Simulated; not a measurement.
# LaNi2Si2 (I4/mmm): the equilibrium volume

Aim: the volume at which the pressure of LaNi2Si2 (I4/mmm) vanishes. This structure was made by substitution into a known type, so it needn't be the compound's stable form.

Method: DFT PBE, scalar-relativistic, plane waves, PAW.

2 further runs of the same task are left out: 2 set aside as unsound or not needed.

### 1 Starting point

Symmetry: I4/mmm, No. 139, tetragonal system. Conventional cell: a = 3.994 Å, b = 3.994 Å, c = 9.712 Å, α = 90.00°, β = 90.00°, γ = 90.00°. Around La (site symmetry 4/mmm) lie 8 Si at 3.07 Å and 8 Ni at 3.14 Å. Ni (site symmetry -4m2) has 4 Si at 2.34 Å as nearest neighbours. Si (site symmetry 4mm) has 4 Ni at 2.34 Å and 1 Si at 2.42 Å and 4 La at 3.07 Å as nearest neighbours.

As a file:

```cif
data_structure
_symmetry_space_group_name_H-M 'I4/mmm'
_symmetry_Int_Tables_number 139
_cell_length_a 3.9944
_cell_length_b 3.9944
_cell_length_c 9.7121
_cell_angle_alpha 90.000
_cell_angle_beta 90.000
_cell_angle_gamma 90.000
_cell_volume 154.96
loop_
_atom_site_label
_atom_site_type_symbol
_atom_site_symmetry_multiplicity
_atom_site_Wyckoff_symbol
_atom_site_fract_x
_atom_site_fract_y
_atom_site_fract_z
_atom_site_occupancy
La1 La 2 a 0.00000 0.00000 0.00000 1
Ni1 Ni 4 d 0.00000 0.50000 0.25000 1
Si1 Si 4 e 0.00000 0.00000 0.37535 1
```

### 2 At the starting volume (PBE, 6×6×6 mesh)

input.yaml reads:

```yaml
crystal:
  lattice:
    - [-1.9971930303, 1.9971930303, 4.8560474407]
    - [1.9971930303, -1.9971930303, 4.8560474407]
    - [1.9971930303, 1.9971930303, -4.8560474407]
  atoms:
    - { symbol: La, position: [0.0, 0.0, 0.0] }
    - { symbol: Ni, position: [0.75, 0.25, 0.5] }
    - { symbol: Ni, position: [0.25, 0.75, 0.5] }
    - { symbol: Si, position: [0.3753508231, 0.3753508231, 0.0] }
    - { symbol: Si, position: [0.6246491769, 0.6246491769, 0.0] }
basis:
  ecutwfc: 420
kpoints:
  mp_grid: { grid: [6, 6, 6] }
hamiltonian:
  xc: pbe
scf:
  occupations: { method: gaussian, width: 0.1 }
output:
  forces: true
  stress: true
  eigenvalues: true
```

On the command line:

```sh
$ dft run input.yaml --threads 8 --pin off --max-ram 14336MiB --backend cpu --events-out ev --progress --plain --runs-dir out
```

Log:

```text
Warning: RAYON_NUM_THREADS=8 ignored (pool sized by the plan → 8); use --threads N
Engine: dft, aarch64-unknown-linux-gnu
Pseudopotentials: kind: paw
Pseudopotential: La, paw, valence charge 11, recommended cutoff 420 eV (normal), La.paw
Pseudopotential: Ni, paw, valence charge 18, recommended cutoff 420 eV (normal), Ni.paw
Pseudopotential: Si, paw, valence charge 4, recommended cutoff 420 eV (normal), Si.paw
Functional definition: PBE
  parameter kappa = 0.804
  parameter beta = 0.06672455060314922
  exchange = pbe_x(kappa = kappa, mu = beta*pi^2/3)
  correlation = pbe_c(beta = beta)
Crystal: 5 atoms, lattice volume = 77.479 Å³
Basis set: ecut = 420 eV, 1509 PW (Γ), exchange–correlation on 80×80×80 points (8 copies of the dense FFT grid, shifted against one another)
Bands: 33, of which v1, the nominal top of the filled ones, is band 28 counted from 1 (27 counted from 0)
Symmetry: 16 space group operations
Space group: I4/mmm (ITA 139), of the structure as read, at distance tolerance 4.3e-5 Å
k-points: 30 of 216
Non-local potential: La, projectors of the file, l = 0: 3, l = 1: 2, l = 2: 2, l = 3: 3
Non-local potential: Ni, projectors of the file, l = 0: 3, l = 1: 2, l = 2: 3, l = 3: 1
Non-local potential: Si, projectors of the file, l = 0: 2, l = 1: 2, l = 2: 2
PAW form: soft (Blöchl's): semilocal exchange-correlation on the pseudo side does not see the compensation charge
PAW one-centre angular grid: La, 590 points (default); XC on 64 Gauss nodes
PAW one-centre angular grid: Ni, 590 points (default); XC on 64 Gauss nodes
PAW one-centre angular grid: Si, 110 points (default); XC on 64 Gauss nodes
Initial density: superposition of atomic densities (neutral atoms: chi_scale 0, normalization atom), corrected by the library's trained network
Initial wavefunctions: pseudopotential atomic-orbital guess
Functional: x = pbe(κ = 0.804, μ = 0.2195149727645171), c = pbe(β = 0.06672455060314922)
SCF iter   1: F=—  HF=-19204.877305 eV  |F-HF|=—  |Δ(HF+E_count)|=         —  Δρ=5.65e-3  dr2=1.66e-2  ethr=1.77e-3  ⟨swp⟩=5.9  Hψ=4019  notcnv=0
preconditioner: auto → Kerker (q_TF=auto, 2.577 Å⁻¹)  [metal: Δε(μ)=0.023 eV  Ē_g=7.193 eV  σ=0.100 eV  W_gap=0.13  n_scr=30 (ndim 8)  ℏωp=25.7 eV  f_vac=0.000  D(μ)=3.69/eV (n_scr^D=32)]
SCF iter   2: F=—  HF=-19204.875694 eV  |F-HF|=—  |Δ(HF+E_count)|=   1.61e-3  Δρ=1.48e-3  dr2=8.99e-4  ethr=3.01e-5  ⟨swp⟩=2.3  Hψ=1864  notcnv=0
SCF iter   3: F=—  HF=-19204.875505 eV  |F-HF|=—  |Δ(HF+E_count)|=   1.89e-4  Δρ=7.18e-4  dr2=3.72e-4  ethr=1.64e-6  ⟨swp⟩=2.2  Hψ=1748  notcnv=0
SCF iter   4: F=—  HF=-19204.875438 eV  |F-HF|=—  |Δ(HF+E_count)|=   6.68e-5  Δρ=1.71e-4  dr2=3.23e-5  ethr=6.76e-7  ⟨swp⟩=2.1  Hψ=1516  notcnv=0
SCF iter   5: F=—  HF=-19204.875422 eV  |F-HF|=—  |Δ(HF+E_count)|=   1.60e-5  Δρ=7.74e-5  dr2=4.36e-6  ethr=5.87e-8  ⟨swp⟩=2.1  Hψ=1654  notcnv=0
SCF iter   6: F=—  HF=-19204.875421 eV  |F-HF|=—  |Δ(HF+E_count)|=   3.56e-7  Δρ=1.48e-5  dr2=1.15e-7  ethr=7.92e-9  ⟨swp⟩=2.0  Hψ=1512  notcnv=0
SCF iter   7: F=-19204.875421 eV  HF=-19204.875421 eV  |F-HF|=3.80e-9  |Δ(HF+E_count)|=   6.45e-9  Δρ=2.99e-6  dr2=7.27e-9  ethr=1.82e-10  ⟨swp⟩=8.8  Hψ=4413  notcnv=0
SCF 1 converged in 7 iterations: F = -19204.875421 eV  dr2 = 7.27e-9
SCF converged after 7 iterations
Free energy (F): -19204.875421 eV
Harris-Foulkes:  -19204.875421 eV  (|F-HF|=3.80e-9)
Internal energy: -19204.855679 eV  (E = F + TS)
E sigma→0 (E₀):  -19204.865550 eV
Entropy (-TS):   -0.019743 eV (-3.949 meV/atom)
Fermi energy:    14.012560 eV
--- Per-component energies (eV) ---
  E_band       = -654.687286
  E_kinetic    = 850.789137
  E_local      = -10030.608071  (includes V_loc(G=0)·N_el)
  E_nonlocal   = 1417.993451
  E_hartree    = 4348.972658
  E_xc         = -425.277145
  E_vxc        = -467.743977  (∫ρ·V_xc dr)
  E_paw        = -9703.387782  (= ΣΔE_a)
  E_vpaw       = -1123.063015  (= ΣTr[D̂ρ^β])
  E_aug_tail   = 0.001103  (compensation charges beyond the density's cutoff)
  E_ewald      = -5663.339030
  E_smearing   = -0.019743  (= −TS)
  E_closure    = 0.000000  (closes the sum)
  Σ components = -19204.875421   (vs F -19204.875421, Δ=0.00e0)
--- Forces (eV/Å), atoms counted from 1 ---
  atom   1  La    -0.00000000    -0.00000000     0.00000000
  atom   2  Ni     0.00000000     0.00000000    -0.00000000
  atom   3  Ni    -0.00000000     0.00000000     0.00000000
  atom   4  Si     0.00000000     0.00000000    -0.73213049
  atom   5  Si    -0.00000000     0.00000000     0.73213049
  max |Σ_I F_I| component: 3.33e-16 eV/Å
--- Stress (GPa, compression-positive) ---
        9.171076      -0.000000       0.000000
       -0.000000       9.171076      -0.000000
        0.000000       0.000000       4.797968
  P = ⅓ Tr σ = 7.7134 GPa (77.134 kbar)
--- Band table (eV; the first three rows and the last of 30) ---
  k-point 0: bands = ["-89.1751", "-89.1714", "-49.6104", "-49.6054", "-49.5723", "-49.5723", "-49.5465", "-49.5465", "-17.5591", "-1.5554", "-1.2866", "-1.2866", "3.5312", "7.6626", "8.3978", "10.9892", "10.9892", "11.1716", "11.8489", "11.8489", "12.2026", "12.2162", "12.4770", "12.7293", "12.7837", "12.7837", "13.2872", "13.3015", "15.3460", "15.3460", "16.2484", "17.1287", "17.3437"]
  k-point 1: bands = ["-89.1746", "-89.1718", "-49.6097", "-49.6060", "-49.5730", "-49.5653", "-49.5536", "-49.5460", "-17.5382", "-1.5236", "-1.5139", "-1.4169", "4.2032", "7.4697", "8.8186", "10.3515", "10.6942", "11.1569", "11.3875", "11.5582", "12.2154", "12.3607", "12.4679", "12.4747", "12.5289", "13.2396", "13.4057", "13.6018", "14.0917", "16.0777", "16.9653", "17.1029", "17.2815"]
  k-point 2: bands = ["-89.1737", "-89.1728", "-49.6084", "-49.6072", "-49.5743", "-49.5679", "-49.5513", "-49.5448", "-17.4974", "-1.7779", "-1.6644", "-1.4412", "5.0401", "7.3531", "8.7655", "9.3029", "10.7865", "11.5355", "11.5433", "11.5669", "11.9651", "12.0039", "12.3189", "12.4347", "12.4494", "12.8930", "13.5842", "13.6555", "14.0204", "16.6411", "16.7661", "16.9814", "17.0860"]
  k-point 29: bands = ["-89.1751", "-89.1714", "-49.6103", "-49.6054", "-49.5723", "-49.5723", "-49.5465", "-49.5465", "-17.5555", "-1.7579", "-1.2881", "-1.2881", "4.8588", "5.4882", "9.9310", "10.7333", "10.7333", "11.2051", "11.3511", "11.4729", "11.7019", "11.7019", "12.7570", "13.3014", "13.4595", "13.4595", "14.3038", "14.4076", "16.4498", "16.5233", "16.6541", "16.6541", "17.0692"]
```

It took 1.3 s on 8 threads of Arm Neoverse V2, shared host; peak memory 0.54 GiB.

Read off: volume 15.496 Å³/atom, pressure 7.71 GPa, metallic.

### 3 Full relaxation (PBE, 8×8×8 mesh)

Edit input.yaml of step 2 so:

```diff
@@ -14,3 +14,3 @@
 kpoints:
-  mp_grid: { grid: [6, 6, 6] }
+  mp_grid: { grid: [8, 8, 8] }
 hamiltonian:
@@ -23 +23,6 @@
   eigenvalues: true
+relax:
+  adjacent_minimum: "off"
+  f_tol: 0.05
+  max_steps: 50
+  cell: { stress_tol: 0.5 }
```

On the command line:

```sh
$ dft run input.yaml --threads 8 --pin off --max-ram 14336MiB --backend cpu --events-out ev --progress --plain --runs-dir out
```

Log:

```text
Warning: RAYON_NUM_THREADS=8 ignored (pool sized by the plan → 8); use --threads N
[... 10 set-up lines as earlier in the session ...]
Crystal: 5 atoms, lattice volume = 77.479 Å³
Basis set: ecut = 420 eV, 1509 PW (Γ), exchange–correlation on 80×80×80 points (8 copies of the dense FFT grid, shifted against one another)
Bands: 33, of which v1, the nominal top of the filled ones, is band 28 counted from 1 (27 counted from 0)
[... 2 set-up lines as earlier in the session ...]
k-points: 59 of 512
[... 10 set-up lines as earlier in the session ...]
SCF iter   1: F=—  HF=-19204.883401 eV  |F-HF|=—  |Δ(HF+E_count)|=         —  Δρ=2.90e-3  dr2=4.40e-3  ethr=1.77e-3  ⟨swp⟩=5.8  Hψ=7856  notcnv=0
preconditioner: auto → Kerker (q_TF=auto, 2.577 Å⁻¹)  [metal: Δε(μ)=0.027 eV  Ē_g=7.197 eV  σ=0.100 eV  W_gap=0.15  n_scr=30 (ndim 8)  ℏωp=25.7 eV  f_vac=0.000  D(μ)=3.19/eV (n_scr^D=32)]
SCF iter   2: F=—  HF=-19204.882654 eV  |F-HF|=—  |Δ(HF+E_count)|=   7.47e-4  Δρ=1.46e-3  dr2=1.35e-3  ethr=8.00e-6  ⟨swp⟩=3.0  Hψ=4105  notcnv=0  defer=1
SCF iter   3: F=—  HF=-19204.882490 eV  |F-HF|=—  |Δ(HF+E_count)|=   1.64e-4  Δρ=5.82e-4  dr2=3.73e-4  ethr=2.46e-6  ⟨swp⟩=2.3  Hψ=2925  notcnv=0  defer=1
SCF iter   4: F=—  HF=-19204.882430 eV  |F-HF|=—  |Δ(HF+E_count)|=   5.95e-5  Δρ=3.10e-4  dr2=8.64e-5  ethr=6.78e-7  ⟨swp⟩=2.4  Hψ=2932  notcnv=0  defer=1
SCF iter   5: F=—  HF=-19204.882408 eV  |F-HF|=—  |Δ(HF+E_count)|=   2.24e-5  Δρ=1.34e-4  dr2=1.27e-5  ethr=1.57e-7  ⟨swp⟩=2.1  Hψ=3086  notcnv=0  defer=1
SCF iter   6: F=—  HF=-19204.882406 eV  |F-HF|=—  |Δ(HF+E_count)|=   1.79e-6  Δρ=5.95e-5  dr2=1.86e-6  ethr=2.32e-8  ⟨swp⟩=2.2  Hψ=3102  notcnv=0  defer=1
SCF iter   7: F=—  HF=-19204.882406 eV  |F-HF|=—  |Δ(HF+E_count)|=   2.38e-7  Δρ=1.41e-5  dr2=1.09e-7  ethr=3.39e-9  ⟨swp⟩=2.1  Hψ=2801  notcnv=0  defer=1
SCF iter   8: F=-19204.882406 eV  HF=-19204.882406 eV  |F-HF|=1.25e-8  |Δ(HF+E_count)|=   1.45e-8  Δρ=4.31e-6  dr2=1.26e-8  ethr=1.82e-10  ⟨swp⟩=8.4  Hψ=8271  notcnv=0
SCF 1 converged in 8 iterations: F = -19204.882406 eV  dr2 = 1.26e-8
relax step   1: F+E_penalty+E_count = -19204.88240575 eV  Δ(F+E_penalty+E_count) = +0.000e0 eV  max|allowed force component| = 6.975e-1 eV/Å  Δτ_max = 0.0000 Å  P = +7.567 GPa  Ω = 77.479 Å³  (8 SCF iters, dr2 threshold 1.00e-7 eV, accepted)
[... 15 lines left out ...]
relax step   2: F+E_penalty+E_count = -19205.04361656 eV  Δ(F+E_penalty+E_count) = -1.612e-1 eV  max|allowed force component| = 2.290e-1 eV/Å  Δτ_max = 0.0578 Å  P = -0.393 GPa  Ω = 82.267 Å³  energy of the carried Pulay correction = -8.798e-4 eV  (7 SCF iters, dr2 threshold 5.00e-7 eV, accepted)
[... 11 lines left out ...]
relax step   3: F+E_penalty+E_count = -19205.04765772 eV  Δ(F+E_penalty+E_count) = -4.041e-3 eV  max|allowed force component| = 1.711e-1 eV/Å  Δτ_max = 0.0056 Å  P = -0.297 GPa  Ω = 82.261 Å³  energy of the carried Pulay correction = -8.788e-4 eV  (6 SCF iters, dr2 threshold 5.00e-7 eV, accepted)
[... 11 lines left out ...]
relax step   4: F+E_penalty+E_count = -19205.04960062 eV  Δ(F+E_penalty+E_count) = -1.943e-3 eV  max|allowed force component| = 3.041e-2 eV/Å  Δτ_max = 0.0207 Å  P = +0.488 GPa  Ω = 81.937 Å³  energy of the carried Pulay correction = -8.209e-4 eV  (6 SCF iters, dr2 threshold 5.00e-7 eV, accepted)
[... 12 lines left out ...]
relax step   5: F+E_penalty+E_count = -19205.05185831 eV  Δ(F+E_penalty+E_count) = -2.258e-3 eV  max|allowed force component| = 6.393e-3 eV/Å  Δτ_max = 0.0022 Å  P = +0.027 GPa  Ω = 82.244 Å³  energy of the carried Pulay correction = -8.758e-4 eV  (6 SCF iters, dr2 threshold 5.00e-7 eV, accepted)
[... 12 lines left out ...]
relax step   6: F+E_penalty+E_count = -19205.05294733 eV  Δ(F+E_penalty+E_count) = -1.089e-3 eV  max|allowed force component| = 6.938e-3 eV/Å  Δτ_max = 0.0000 Å  P = +0.044 GPa  Ω = 82.244 Å³  stress off target by 6.04e-2 GPa  SCF on the basis re-selected at this cell (its energy is not comparable with the rows above)  (6 SCF iters)
basis re-selected at this cell: Δ(F+E_penalty+E_count) = -1.089e-3 eV, ΔP = +0.017 GPa vs the last step (what re-selecting the basis moved, of the pressure what is left beyond the Pulay correction that the steps carried, after the strain that the cell walked since its last selection, with what the two solves' SCF thresholds leave and, on support functions, any second-order correction that the steps lacked; it is no measure of the basis error at this ecutwfc). This SCF's stress stands 6.04e-2 GPa from its target on what of the cell is left free (relax.cell.stress_tol is 5.00e-1 GPa) and its largest allowed force component is 6.94e-3 eV/Å (relax.f_tol is 5.00e-2 eV/Å): within both
SCF converged after 6 iterations
Free energy (F): -19205.052947 eV
Harris-Foulkes:  -19205.052947 eV  (|F-HF|=0.00e0)
Internal energy: -19205.029363 eV  (E = F + TS)
E sigma→0 (E₀):  -19205.041155 eV
Entropy (-TS):   -0.023585 eV (-4.717 meV/atom)
Fermi energy:    13.051753 eV
--- Per-component energies (eV) ---
  E_band       = -704.668890
  E_kinetic    = 844.631105
  E_local      = -10211.978773  (includes V_loc(G=0)·N_el)
  E_nonlocal   = 1417.913709
  E_hartree    = 4416.532817
  E_xc         = -422.594553
  E_vxc        = -464.163752  (∫ρ·V_xc dr)
  E_paw        = -9703.767761  (= ΣΔE_a)
  E_vpaw       = -1124.137680  (= ΣTr[D̂ρ^β])
  E_aug_tail   = 0.001005  (compensation charges beyond the density's cutoff)
  E_ewald      = -5545.766911
  E_smearing   = -0.023585  (= −TS)
  E_closure    = -0.000000  (closes the sum)
  Σ components = -19205.052947   (vs F -19205.052947, Δ=0.00e0)
--- Forces (eV/Å), atoms counted from 1 ---
  atom   1  La     0.00000000     0.00000000     0.00000000
  atom   2  Ni     0.00000000     0.00000000     0.00000000
  atom   3  Ni    -0.00000000     0.00000000    -0.00000000
  atom   4  Si     0.00000000    -0.00000000    -0.00693767
  atom   5  Si    -0.00000000     0.00000000     0.00693767
  max |Σ_I F_I| component: 3.12e-17 eV/Å
--- Stress (GPa, compression-positive) ---
        0.036331      -0.000000       0.000000
       -0.000000       0.036331       0.000000
        0.000000      -0.000000       0.060418
  P = ⅓ Tr σ = 0.0444 GPa (0.444 kbar)
--- Band table (eV; the first three rows and the last of 59) ---
  k-point 0: bands = ["-90.0675", "-90.0652", "-50.4786", "-50.4753", "-50.4729", "-50.4729", "-50.4548", "-50.4548", "-18.7487", "-2.6482", "-2.4342", "-2.4342", "2.8446", "6.7205", "7.9305", "10.1686", "10.1686", "10.3355", "10.8220", "10.8220", "11.3166", "11.3785", "11.7194", "11.7620", "11.7818", "11.7818", "12.2797", "12.5877", "14.4876", "14.4876", "15.0052", "15.9099", "16.0933"]
[... 3 lines left out ...]
--- Relaxed structure (5 steps of the walk, 5 accepted, 1 SCFs on fresh bases) ---
  F+E_penalty+E_count = -19205.05294733 eV   max|allowed force component| = 6.938e-3 eV/Å   (the final SCF, on the basis selected at the relaxed cell)
  cell:  # Å, volume = 82.2443 Å³
    - [-2.0562936321039116, 2.0562936321039116, 4.862676961785001]
    - [2.0562936321039116, -2.0562936321039116, 4.862676961785001]
    - [2.0562936321039116, 2.0562936321039116, -4.862676961785001]
  atoms:
    - { symbol: La, position: [-1.4289180632277755e-19, -1.4289180632277803e-19, -9.444293118732346e-34] }
    - { symbol: Ni, position: [0.75, 0.25000000000000006, 0.49999999999999994] }
    - { symbol: Ni, position: [0.25000000000000006, 0.75, 0.49999999999999994] }
    - { symbol: Si, position: [0.36692663918671814, 0.36692663918671814, -3.6677269892954247e-34] }
    - { symbol: Si, position: [0.6330733608132819, 0.6330733608132819, -4.891374643363103e-34] }
```

Run time: 8.5 s. Hardware: 8 threads of Arm Neoverse V2, shared host; peak memory 0.63 GiB.

Step by step:

```tsv
step	energy from step 1 (meV/atom)	largest force component (eV/Å)	pressure (GPa)	volume (Å³/atom)
1	0.0	0.698	7.57	15.496
2	-32.2	0.229	-0.39	16.453
3	-33.1	0.171	-0.30	16.452
4	-33.4	0.030	0.49	16.387
5	-33.9	0.006	0.03	16.449
6	-34.1	0.007	0.04	16.449
```

Step 1 is the start. Step 6 repeats the geometry before it on a plane-wave basis chosen anew for the final cell, which shifts the energy by -0.2 meV/atom. The run keeps the 16 symmetry operations that it found, so it can't reach a distortion that breaks them.

This gives: volume 16.449 Å³/atom, pressure 0.04 GPa, a metal on this mesh.

(Continued in part 2 of 2.)
